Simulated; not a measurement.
Method: DFT PBE, scalar-relativistic, plane waves, PAW. Settings: cutoff 420 eV, Γ-centred meshes spaced at most about 0.3 Å⁻¹, and about 0.25 Å⁻¹ or finer for metals (2π included), Gaussian smearing. No spin polarisation.

All energies are static (0 K, no zero-point motion).

Compare these two cells of Cd2Se3, each relaxed at this level.

A.

Space group P3m1 (No. 156). a = 4.459 Å, b = 4.459 Å, c = 9.437 Å, α = 90.00°, β = 90.00°, γ = 120.00°
```tsv
atom	site	symmetry	x	y	z
Cd	1b	3m.	0.3333	0.6667	0.0917
Cd	1a	3m.	0.0000	0.0000	0.4605
Se	1b	3m.	0.3333	0.6667	0.3799
Se	1a	3m.	0.0000	0.0000	0.9991
Se	1a	3m.	0.0000	0.0000	0.7497
```

B.

Space group R-3m:H (No. 166). a = 4.258 Å, b = 4.258 Å, c = 24.875 Å, α = 90.00°, β = 90.00°, γ = 120.00°
```csv
atom,site,symmetry,x,y,z
Cd,6c,3m,0.3333,0.6667,0.8992
Se,6c,3m,0.0000,0.0000,0.9516
Se,3b,-3m,0.6667,0.3333,0.8333
```

Question: Which form is favoured at zero pressure, and by what margin per atom?

Answer: B is lower, by 202 meV/atom. A has space group P3m1 (No. 156), 32.5 Å³/atom and no gap on its mesh; B has space group R-3m (No. 166), 26.0 Å³/atom and no gap. Counting Se atoms around Cd (those within 1.25 times the shortest such distance or 1.15 times the sum of covalent radii, 1.27 where that leaves under three), A has Cd 4 and B has Cd 6. A and B both hold Se–Se pairs. The denser one is the lower, and pressure would at first widen the difference. Both come from invented guesses.

Cells relaxed within their symmetry can be saddle points.
